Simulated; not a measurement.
The calculation used DFT PBE, scalar-relativistic, plane waves, PAW. All cells share a 420 eV cutoff and Γ-centred k meshes spaced at most about 0.3 Å⁻¹ (about 0.25 or finer for metals, 2π included). No spin polarisation.

Energies over the elements count from the elements' standard structures at the same level (F₂ as a molecule), with no fitted energy shifts.

These are static total energies at zero pressure. Only the structures computed here compete, so a lower one can exist.

A search for ZrF gave 8 distinct relaxed structures. Coordination counts F atoms around Zr (those within 1.25 times the shortest such distance or 1.15 times the sum of covalent radii). Cells relaxed within their symmetry can be saddle points.

Q: What is the best candidate for ZrF?

A: The one with the litharge type, space group P4/nmm (No. 129), reached from: random cell. It has a = 3.395 Å, c = 5.400 Å, 15.6 Å³/atom, no gap on the mesh. Around Zr lie 4 F at 2.35 Å; F is surrounded by 4 Zr at 2.35 Å and 4 F at 2.40 Å. Its energy over the elements is −2.15 eV/atom. Whether it is stable depends on the other phases of the system, which aren't compared here. An observed structure of this formula, if there is one, may be missing.

```yaml
crystal:
  lattice:
    - [3.39462, 0.00000, 0.00000]
    - [0.00000, 3.39462, 0.00000]
    - [0.00000, 0.00000, 5.39959]
  atoms:
    - { symbol: Zr, position: [0.00000, 0.50000, 0.19893] }
    - { symbol: Zr, position: [0.50000, 0.00000, 0.80107] }
    - { symbol: F, position: [0.00000, 0.00000, 0.50000] }
    - { symbol: F, position: [0.50000, 0.50000, 0.50000] }
```

Q: How much higher is the Fm-3m structure with 14.9 Å³/atom and coordination Zr 6 (reached from: SmS type (Fm-3m))?

A: 0.87 eV/atom. It has the rock salt type. It has no gap on its mesh.

Q: How much higher is the P4_2/mmc structure with 16.5 Å³/atom and coordination Zr 4 (reached from: tenorite type (C2/c), changed on relaxing)?

A: 0.34 eV/atom. It has the cooperite type. It has no gap on its mesh.
